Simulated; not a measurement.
EuCd (CsCl-type structure)

The computed numbers are results of PBE+U (U_eff = 6 eV on Eu 4f), scalar-relativistic (collinear spin) in a plane-wave PAW code at 420 eV, 8×8×4 k-mesh, Gaussian smearing of 0.05 eV. The datasets are the program's generated set soft_2.

```
CELL_PARAMETERS angstrom
3.98595 0.00000 0.00000
0.00000 3.98595 3.98595
0.00000 0.00000 7.97189
ATOMIC_POSITIONS crystal
Eu 0.00000 0.00000 0.00000
Cd 0.50000 0.50000 0.00000
Eu 0.00000 0.00000 0.50000
Cd 0.50000 0.50000 0.50000
```

This is a trial structure made by placing the elements on a prototype's sites, so it needn't be the stable form.

Magnetic state: antiferromagnetic, site spin moments Eu 7.03, -7.03 μB.

Q: Which orbitals carry the states at the Fermi level, and how many states are there?

A: Within 0.1 eV of it: Eu 5d 84 %, Eu 6s 9 % (shares among the projected shells, which hold 79 % of the states there). The density of states at the Fermi level is about 2.5 states/eV per cell, averaged over 0.3 eV.

Density of states (tetrahedra, averaged over 0.5 eV; states/eV per cell of 4 atoms; energy in eV from the Fermi level; projections on Löwdin-orthogonalised atomic orbitals, summed over sites):

```csv
E,total,Eu 4f up,Eu 4f down,Eu 5d up,Eu 5d down,Cd 5s,Eu 6s
-5.60,0.2,0.0,0.0,0.0,0.0,0.1,0.1
-5.10,0.5,0.0,0.0,0.0,0.0,0.2,0.3
-4.60,0.8,0.0,0.0,0.0,0.0,0.4,0.3
-4.10,1.2,0.0,0.0,0.1,0.1,0.6,0.3
-3.60,2.4,0.0,0.0,0.3,0.3,1.4,0.3
-3.10,2.2,0.1,0.1,0.5,0.5,1.0,0.1
-2.60,26.9,13.1,13.1,0.1,0.1,0.2,0.1
-2.10,1.9,0.6,0.6,0.2,0.2,0.2,0.1
-1.60,0.8,0.0,0.0,0.2,0.2,0.1,0.3
-1.10,1.4,0.0,0.0,0.3,0.3,0.1,0.5
-0.60,3.6,0.0,0.0,1.1,1.1,0.1,0.8
-0.10,2.7,0.0,0.0,0.9,0.9,0.1,0.3
0.40,2.2,0.0,0.0,0.7,0.7,0.1,0.1
0.90,3.9,0.0,0.0,1.5,1.5,0.1,0.1
1.40,1.7,0.0,0.0,0.7,0.7,0.1,0.1
1.90,5.1,0.0,0.0,1.8,1.8,0.2,0.6
2.40,4.8,0.0,0.0,1.7,1.7,0.1,0.4
2.90,4.1,0.0,0.0,1.3,1.3,0.1,0.2
3.40,3.3,0.0,0.0,1.2,1.2,0.1,0.2
3.90,3.9,0.0,0.0,1.4,1.4,0.2,0.2
```

Scalar-relativistic only: spin–orbit splittings of the heavy atoms' levels are missing. The run wasn't fully tested for a lower electronic state. Site moments are of spin, integrated over atomic spheres.

Timing: the run behind this (4 atoms in its input, 2 SCF iterations) needed 1.7 min of wall time on 2 threads of Arm Neoverse V2, with a peak memory of 1.6 GiB. Command: `dft run input.yaml --threads 2 --pin off --max-ram 2662MiB --backend cpu --events-out ev --progress --plain --runs-dir out`. The host was shared with other jobs. The program was a development build.
